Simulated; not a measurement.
Sb$_{2}$Se$_{3}$ single point

Input file of the program:

```yaml
crystal:
  lattice:
    - [2.080112, 3.602856, 0.0]
    - [-2.080112, 3.602856, 0.0]
    - [-2.080112, 1.200949, 10.070133]
  atoms:
    - { symbol: Se, position: [0.401, 0.198, 0.203] }
    - { symbol: Se, position: [0.599, 0.802, 0.797] }
    - { symbol: Sb, position: [0.222, 0.556, 0.666] }
    - { symbol: Sb, position: [0.778, 0.444, 0.334] }
    - { symbol: Se, position: [0.0, 0.0, 0.0] }
  symmetry: { tolerance: 0.0003 }
kpoints:
  mp_grid: { grid: [10, 10, 10], shift: [0, 0, 0] }
  band_path:
    path:
      - [0.0, 0.0, 0.0]
      - [0.0, 0.0, 0.5]
      - [0.32385155, -0.32385155, 0.17614845]
      - [0.32385155, -0.3522969, -0.17614845]
      - [0.5, 0.0, 0.0]
      - [0.0, 0.0, 0.0]
      - [0.33807423, -0.33807423, -0.33807423]
      - [0.32385155, -0.33807423, 0.0]
      - [0.0, -0.5, 0.0]
      - [0.0, 0.0, 0.0]
    npoints: 6
magnetization:
  spin_polarized: false
scf:
  occupations: { method: fermi_dirac }
  lower_state_search: "off"
  max_iter: 200
hamiltonian:
  pseudopotentials: { kind: paw }
  xc: r2scan
basis:
  ecutwfc: 500
  fft_grid_basis: typed
output:
  forces: true
  stress: true
  eigenvalues: true
  bader: true
  populations: true
  elf: true
  write_potential: true
  volumetric_format: npy
  dos:
    e_range: [-12, 8]
    de: 0.05
    projected: { site_lists: { Sb: [Sb], Se: [Se] } }
checkpoint:
  read: saved_state
```

The run starts from an earlier solution of this cell. 

Parts of the output:

```
SCF iter   1: F=-29431.2823 eV  Δρ=1.94e-3  dr2=2.91e-2  dr2_τ=3.98e-4
SCF iter   2: F=-29431.2888 eV  Δρ=1.19e-3  dr2=1.98e-2  dr2_τ=3.26e-4
SCF iter   3: F=-29431.3047 eV  Δρ=3.26e-4  dr2=1.26e-3  dr2_τ=1.18e-5
SCF iter   4: F=-29431.3058 eV  Δρ=5.77e-5  dr2=8.44e-6  dr2_τ=3.51e-7
SCF iter   5: F=-29431.3058 eV  Δρ=1.99e-5  dr2=1.16e-6  dr2_τ=3.26e-8
SCF iter   6: F=-29431.3058 eV  Δρ=5.74e-6  dr2=7.27e-8  dr2_τ=4.84e-9
Free energy (F): -29431.3058 eV
Harris-Foulkes:  -29431.3058 eV  (|F-HF|=2.36e-9)
Internal energy: -29431.2526 eV  (E = F + TS)
E sigma→0 (E₀):  -29431.2792 eV
Entropy (-TS):   -0.0532 eV (-10.647 meV/atom)
Fermi energy:    7.5277 eV
--- Per-component energies (eV) ---
  E_band       = -1668.8039
  E_kinetic    = 758.5702
  E_local      = -11647.5461  (includes V_loc(G=0)·N_el)
  E_nonlocal   = -1057.3932
  E_hartree    = 5579.1709
  E_xc         = -544.1696
  E_vxc        = -516.1030  (∫ρ·V_xc dr)
  E_paw        = -14979.3233  (= ΣΔE_a)
  E_vpaw       = -394.4257  (= ΣTr[D̂ρ^β])
  E_aug_tail   = -0.0006  (compensation charges beyond the density's cutoff)
  E_vtau       = 29.7635  (kinetic-family band-sum trace: ∫τ·v_τ [+ j·A + Jᵃ·Aᵃ] dr)
  E_ewald      = -7536.2785
  E_core_change = -4.2822  (= ΣΔE_core)
  E_smearing   = -0.0532  (= −TS)
--- Forces (eV/Å), atoms counted from 1 ---
  atom   1  Se     0.0000     0.0000    -1.1994
  atom   2  Se     0.0000     0.0000     1.1994
  atom   3  Sb     0.0000     0.0000    -0.9697
  atom   4  Sb     0.0000     0.0000     0.9697
  atom   5  Se     0.0000     0.0000     0.0000
--- Stress (GPa, compression-positive) ---
       -1.6366       0.0000       0.0000
        0.0000      -1.6366       0.0000
        0.0000       0.0000      -1.6072
  P = ⅓ Tr σ = -1.6268 GPa (-16.268 kbar)
--- Bader charges: 5 sites ---
  site symbol  charge [e]  shift [e]
     0     Se     -0.2912     0.0003
     1     Se     -0.2912     0.0003
     2     Sb      0.4943     0.0003
     3     Sb      0.4943     0.0003
     4     Se     -0.4063     0.0000
```

Origin: a known structure type with other elements, at an estimated volume, so it need not be a known compound.

The run behind this (5 atoms in its input) took 84 s on one thread (processor not recorded). The program was a development build.
